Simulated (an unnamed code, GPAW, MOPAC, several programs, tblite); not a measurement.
**What each method gives for SrFBr (Janus 2H monolayer)**

A free-standing Janus 2H monolayer of SrFBr, relaxed with r2SCAN in the unnamed code, was computed with several methods. In-plane lattice: a = 3.962 Å, b = 3.962 Å, γ = 120.0°; thickness between the outer nuclei 3.03 Å. Around Sr lie 3 F at 2.52 Å and 3 Br at 3.02 Å; around F lie 3 Sr at 2.52 Å and 1 Br at 3.03 Å; around Br lie 3 Sr at 3.02 Å and 1 F at 3.03 Å. Simulation only: spin-unpolarised, and no claim that this is the phase found in nature.

```cif
data_structure
_symmetry_space_group_name_H-M 'P 1'
_symmetry_Int_Tables_number 1
_cell_length_a 3.9623
_cell_length_b 3.9623
_cell_length_c 30.7211
_cell_angle_alpha 90.000
_cell_angle_beta 90.000
_cell_angle_gamma 120.000
_cell_volume 417.69
loop_
_atom_site_label
_atom_site_type_symbol
_atom_site_fract_x
_atom_site_fract_y
_atom_site_fract_z
_atom_site_occupancy
Sr1 Sr 0.33333 0.66667 0.30287 1
F1 F 0.66667 0.33333 0.33738 1
Br1 Br 0.66667 0.33333 0.23862 1
```
Two periodic directions, a and b.

Gaps and times are for a single point on this cell. Times are rough, from shared hosts (Arm Neoverse V2), and each method has its own mesh and cell size. GFN1-xTB (tblite): levels, charges or heat of formation failed a check of plausibility, so no values are given. PM6 (MOPAC), PM7 (MOPAC), GFN1-xTB (tblite), GFN2-xTB (tblite) treat a cluster of cells at its zone centre, which samples few k points: where these miss a band edge, the gap comes out too large for that reason alone. Gaps from k meshes are read at a limited set of points (mesh, symmetry points, PBE's band edges), so each method's own least gap may be somewhat smaller. xTB and the PM methods were fitted mostly to molecules, and can miss a solid's gap by electronvolts. Minimal bases can be far off for gaps. GLLB-SC's gap includes the derivative discontinuity. d marks a direct gap, i an indirect one (no mark: not told apart), a dash a value that wasn't computed or didn't pass its checks.

```json
{"method": "PM6 (MOPAC)", "kind": "semi-empirical", "gap (eV)": "9.32", "atoms computed": "27"}
{"method": "PM7 (MOPAC)", "kind": "semi-empirical", "gap (eV)": "7.85", "atoms computed": "27"}
{"method": "GFN1-xTB (tblite)", "kind": "tight binding", "gap (eV)": "–", "atoms computed": "27"}
{"method": "GFN2-xTB (tblite)", "kind": "tight binding", "gap (eV)": "2.81", "atoms computed": "27"}
{"method": "light PBE (260 eV and a coarse mesh)", "kind": "light plane-wave", "gap (eV)": "3.55 d", "atoms computed": "3", "processor time": "3.6 s"}
{"method": "PBE/single zeta (GPAW)", "kind": "small basis", "gap (eV)": "3.78 d", "atoms computed": "3"}
{"method": "PBE", "kind": "semilocal", "gap (eV)": "3.57 d", "atoms computed": "3", "processor time": "17 s"}
{"method": "r2SCAN", "kind": "semilocal", "gap (eV)": "4.07 d", "atoms computed": "3", "processor time": "45 s"}
{"method": "GLLB-SC (GPAW)", "kind": "model potential", "gap (eV)": "7.60", "atoms computed": "3"}
```

Against r2SCAN (4.07 eV) and with closed or daggered gaps left aside, the nearest gap at the points sampled is that of PBE/single zeta (GPAW) (-0.29 eV) and the farthest that of PM6 (MOPAC) (+5.25 eV). r2SCAN is only a yardstick of convenience: semilocal gaps usually lie below measured ones, which GLLB-SC and hybrids aim to mend.

Spin-orbit coupling is left out.
